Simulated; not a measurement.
Computed with DFT PBE, scalar-relativistic, plane waves, PAW. Settings: cutoff 420 eV, Γ-centred meshes spaced at most about 0.3 Å⁻¹, and about 0.25 Å⁻¹ or finer for metals (2π included), Gaussian smearing. No spin polarisation.

All energies are static (0 K, no zero-point motion).

Task: Which of these relaxed structures of BeZn₄O₃ is the lowest in energy?
A.

```
Be Zn O
1.0
     2.94723    0.00000    0.00000
     0.00000    2.94723    0.00000
     0.00000    0.00000   11.22473
Be Zn O
1 4 3
Direct
  0.00000 0.00000 0.00000
  0.50000 0.50000 0.19880
  0.50000 0.50000 0.80120
  0.00000 0.50000 0.38251
  0.50000 0.00000 0.61749
  0.50000 0.00000 0.92289
  0.00000 0.50000 0.07711
  0.00000 0.00000 0.50000
```

B.

```
Be Zn O
1.0
     3.02287    0.00000    0.00000
    -1.51143    2.61788    0.00000
     0.00000    0.00000   11.92828
Be Zn O
1 4 3
Direct
  0.33333 0.66667 0.20657
  0.33333 0.66667 0.65493
  0.00000 0.00000 0.41346
  0.00000 0.00000 0.99722
  0.66667 0.33333 0.83293
  0.00000 0.00000 0.57553
  0.33333 0.66667 0.33912
  0.00000 0.00000 0.16225
```

C.

```
Be Zn O
1.0
     2.79825    1.61557    4.42111
    -2.79825    1.61557    4.42111
     0.00000   -3.23114    4.42111
Be Zn O
1 4 3
Direct
  0.56472 0.56472 0.56472
  0.87155 0.36786 0.87155
  0.87155 0.87155 0.36786
  0.36786 0.87155 0.87155
  0.19576 0.19576 0.19576
  0.44365 0.90632 0.44365
  0.44365 0.44365 0.90632
  0.90632 0.44365 0.44365
```

Result: B. The next of these, A, lies 24 meV/atom higher. Forms: B P3m1; A P-4m2; C R3m. Counting O atoms around Be and Zn (those within 1.25 times the shortest such distance or 1.15 times the sum of covalent radii, 1.27 where that leaves under three; a plus sign parts nearer from farther groups; the shortest distance is added where it exceeds 1.18 times the sum of covalent radii; a slash parts the counts of unlike sites): B has Be 1+3, Zn 1/3/4/3+3 from 3.5 Å; A has Be 4, Zn 2; C has Be 3, Zn 2/3. All come from invented guesses.

For metals, differences of a few meV/atom aren't resolved. Cells relaxed within their symmetry can be saddle points. Some candidate types were left out of the draw beforehand, so a known form may be missing.
